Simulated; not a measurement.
**Polymorphs of Zr2NbC2**

Method: DFT PBE, scalar-relativistic, plane waves, PAW. All cells share a 420 eV cutoff and Γ-centred k meshes spaced at most about 0.3 Å⁻¹ (about 0.25 or finer for metals, 2π included). No spin polarisation.

Energies over the elements count from the elements' standard structures at the same level, with no fitted energy shifts.

All energies are static (0 K, no zero-point motion). Only the structures computed here compete, so a lower one can exist. The reference form of C is held partly by dispersion forces, which this level lacks.

Invented guesses were relaxed alike, and ends that match in structure were merged. ΔE counts from the first row. Coordination counts C atoms around Nb and Zr (those within 1.25 times the shortest such distance or 1.15 times the sum of covalent radii, 1.27 where that leaves under three; the shortest distance is added where it exceeds 1.18 times the sum of covalent radii). The ends were matched against large subsets of the Crystallography Open Database and the Materials Project, so a missing match doesn't prove that a structure is unreported.

```
#            reached from  type and space group  atoms  Å³/atom            coordination  ΔE (meV/atom)  gap on mesh (eV)  in databases                                                checks
1   YbAl2Si2 type (P-3m1)       P-3m1 (No. 164)      5     14.7              Zr 3, Nb 6              0              0.00      no match  no imaginary mode at Γ (other wave vectors untested)
2             random cell    P6_3/mmc (No. 194)     10     16.1              Zr 3, Nb 3            489              0.00      no match                                                     -
3  NdSi2Rh2 type (I4/mmm)      I4/mmm (No. 139)      5     15.6   Zr 4, Nb 8 from 3.0 Å            933              0.00      no match                                                     -
4  BaAs2Pd2 type (P4/mmm)      P4/mmm (No. 123)      5     13.8              Zr 4, Nb 8            990              0.00      no match                                                     -
5             random cell      P6/mmm (No. 191)      5     20.0  Zr 2, Nb 12 from 3.7 Å           2665              0.00      no match                                                     -
```

The lowest: Space group P-3m1 (No. 164), trigonal, a = 3.292 Å, c = 7.850 Å. Zr is surrounded by 3 C at 2.25 Å and 3 Nb at 3.13 Å; Nb has 6 C at 2.29 Å and 6 Zr at 3.13 Å; C is surrounded by 3 Zr at 2.25 Å and 3 Nb at 2.29 Å. Its energy over the elements is −0.65 eV/atom. It lies below the elements, which doesn't yet make it stable against other compounds or structures. An observed structure of this formula, if there is one, may be missing.

Space group P-3m1 (No. 164). a = 3.292 Å, b = 3.292 Å, c = 7.850 Å, α = 90.00°, β = 90.00°, γ = 120.00°
```tsv
atom	site	symmetry	x	y	z
Zr	2d	3m.	0.6667	0.3333	0.6835
Nb	1a	-3m.	0.0000	0.0000	0.0000
C	2d	3m.	0.6667	0.3333	0.1635
```

The second: Space group P6_3/mmc (No. 194), hexagonal, a = 3.463 Å, c = 15.456 Å. Zr is surrounded by 3 C at 2.34 Å, 3 Zr at 3.15 Å, 3 Nb at 3.32 Å and 3 C at 3.32 Å; around Nb lie 3 C at 2.00 Å and 6 Zr at 3.32 Å; C on a site of symmetry -6m2 is surrounded by 3 Nb at 2.00 Å; C on a site of symmetry -3m is surrounded by 6 Zr at 2.34 Å. Counting C atoms around Nb and Zr, the first has Zr 3, Nb 6 and the second has Zr 3, Nb 3. Cells relaxed within their symmetry can be saddle points. Some candidate types were left out of the draw beforehand, so a known form may be missing.
